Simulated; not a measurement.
Computed with DFT PBE, scalar-relativistic, plane waves, PAW. Several structures of Cu4Bi2S were relaxed, and the powder pattern of one of them was computed from 10° to 70° in 2θ (λ = 1.5406 Å; lines under 1 % are left out).

Cu Kα1 powder pattern (kinematic, no thermal factors).
```json
{"2θ (°)": "18.43", "relative intensity": "15"}
{"2θ (°)": "21.32", "relative intensity": "1"}
{"2θ (°)": "30.33", "relative intensity": "100"}
{"2θ (°)": "35.72", "relative intensity": "84"}
{"2θ (°)": "37.37", "relative intensity": "10"}
{"2θ (°)": "43.42", "relative intensity": "4"}
{"2θ (°)": "47.54", "relative intensity": "9"}
{"2θ (°)": "48.86", "relative intensity": "2"}
{"2θ (°)": "53.88", "relative intensity": "37"}
{"2θ (°)": "57.44", "relative intensity": "38"}
{"2θ (°)": "63.08", "relative intensity": "23"}
{"2θ (°)": "66.34", "relative intensity": "10"}
{"2θ (°)": "67.40", "relative intensity": "2"}
```

Question: Which structure gives it?
A.

```cif
data_structure
_symmetry_space_group_name_H-M 'F-43m'
_symmetry_Int_Tables_number 216
_cell_length_a 8.3296
_cell_length_b 8.3296
_cell_length_c 8.3296
_cell_angle_alpha 90.000
_cell_angle_beta 90.000
_cell_angle_gamma 90.000
_cell_volume 577.93
loop_
_atom_site_label
_atom_site_type_symbol
_atom_site_symmetry_multiplicity
_atom_site_Wyckoff_symbol
_atom_site_fract_x
_atom_site_fract_y
_atom_site_fract_z
_atom_site_occupancy
Cu1 Cu 16 e 0.39850 0.39850 0.10150 1
Bi1 Bi 4 d 0.25000 0.25000 0.75000 1
Bi2 Bi 4 b 0.50000 0.00000 0.00000 1
S1 S 4 c 0.25000 0.25000 0.25000 1
```

B.

```cif
data_structure
_symmetry_space_group_name_H-M 'P4/mmm'
_symmetry_Int_Tables_number 123
_cell_length_a 5.8315
_cell_length_b 5.8315
_cell_length_c 4.0184
_cell_angle_alpha 90.000
_cell_angle_beta 90.000
_cell_angle_gamma 90.000
_cell_volume 136.65
loop_
_atom_site_label
_atom_site_type_symbol
_atom_site_symmetry_multiplicity
_atom_site_Wyckoff_symbol
_atom_site_fract_x
_atom_site_fract_y
_atom_site_fract_z
_atom_site_occupancy
Cu1 Cu 4 j 0.71503 0.71503 0.00000 1
Bi1 Bi 2 e 0.00000 0.50000 0.50000 1
S1 S 1 a 0.00000 0.00000 0.00000 1
```

C.

```cif
data_structure
_symmetry_space_group_name_H-M 'I4/mmm'
_symmetry_Int_Tables_number 139
_cell_length_a 5.7872
_cell_length_b 5.7872
_cell_length_c 8.0879
_cell_angle_alpha 90.000
_cell_angle_beta 90.000
_cell_angle_gamma 90.000
_cell_volume 270.88
loop_
_atom_site_label
_atom_site_type_symbol
_atom_site_symmetry_multiplicity
_atom_site_Wyckoff_symbol
_atom_site_fract_x
_atom_site_fract_y
_atom_site_fract_z
_atom_site_occupancy
Cu1 Cu 8 h 0.28593 0.28593 0.00000 1
Bi1 Bi 4 d 0.00000 0.50000 0.25000 1
S1 S 2 a 0.00000 0.00000 0.00000 1
```

Answer: A. Its strongest line, at 2θ = 30.33°, has d = λ/(2 sin θ) = 2.945 Å and is the (2 2 0) reflection of the conventional F-43m cell with a = 8.330 Å. The others have their strongest lines at 38.1° (B); 38.2° (C).

The cells needn't be stable.
